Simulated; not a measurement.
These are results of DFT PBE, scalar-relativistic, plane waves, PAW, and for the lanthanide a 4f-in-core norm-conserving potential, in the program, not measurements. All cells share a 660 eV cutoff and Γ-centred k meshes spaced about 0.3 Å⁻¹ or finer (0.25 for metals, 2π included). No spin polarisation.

Temperature and zero-point effects are left out.

Compare these two cells of Pr₃MgH₂, each relaxed at this level.

1.

```
Pr Mg H
1.0
     6.70932    0.00000    0.00000
    -3.35466    5.81044    0.00000
     0.00000    0.00000    3.40695
Pr Mg H
3 1 2
Direct
  0.50000 0.50000 0.00000
  0.50000 0.00000 0.00000
  0.00000 0.50000 0.00000
  0.00000 0.00000 0.50000
  0.33333 0.66667 0.50000
  0.66667 0.33333 0.50000
```

2.

```
Pr Mg H
1.0
    -2.50343    2.50343    5.10306
     2.50343   -2.50343    5.10306
     2.50343    2.50343   -5.10306
Pr Mg H
3 1 2
Direct
  0.75000 0.25000 0.50000
  0.25000 0.75000 0.50000
  0.00000 0.00000 0.00000
  0.50000 0.50000 0.00000
  0.50000 0.00000 0.50000
  0.00000 0.50000 0.50000
```

**Question.** Which would you expect to be lower, and how large is the difference?

**Answer.** Cell 2 is lower, by 58 meV/atom. Cell 1 has space group P6/mmm (No. 191), 22.1 Å³/atom and no gap on its mesh; cell 2 has space group I4/mmm (No. 139), 21.3 Å³/atom and no gap. Counting H atoms around Mg and Pr (those within 1.25 times the shortest such distance or 1.15 times the sum of covalent radii, 1.27 where that leaves under three; the shortest distance is added where it exceeds 1.18 times the sum of covalent radii; a slash parts the counts of unlike sites), cell 1 has Pr 4, Mg 6 from 3.9 Å and cell 2 has Pr 2/4, Mg 4 from 2.5 Å. The denser one is the lower, and pressure would at first widen the difference. In cell 1, Pr is surrounded by 4 H at 2.58 Å, 6 Pr at 3.35–3.41 Å and 4 Mg at 3.76 Å; Mg has 2 Mg at 3.41 Å, 12 Pr at 3.76 Å and 6 H at 3.87 Å; H has 6 Pr at 2.58 Å, 2 H at 3.41 Å, 3 H at 3.87 Å and 3 Mg at 3.87 Å. In cell 2, around Pr on a site of symmetry -4m2 lie 2 H at 2.55 Å, 8 Pr at 3.54–3.57 Å and 4 Mg at 3.57 Å; Mg has 4 H at 2.50 Å and 12 Pr at 3.54–3.57 Å; around H lie 2 Mg at 2.50 Å and 4 Pr at 2.50–2.55 Å; 1 more site not described. Both come from trial cells of a structure search, whose lowest cell (P4/mmm, 21.8 Å³/atom) lies 52 meV/atom below the lower of the two.

With hydrogen, zero-point motion can shift such differences by 10 meV/atom or more. Cells relaxed within their symmetry can be saddle points. Some types were kept out of the candidates beforehand, so the set may lack a known form.

The lanthanide is trivalent by construction, without f bands, f moments or other valences.

Cost: 3 of the runs behind this (PBE cell relaxation; inputs of 6 atoms) took 64 s to 1.9 min of wall time each, on one thread of Arm Neoverse V2. Launch command: `dft run input.yaml --threads 1 --pin off --max-ram 2816MiB --backend cpu --events-out ev --progress --plain --runs-dir out`. The hosts were shared, so the times are rough. The program was a development build.
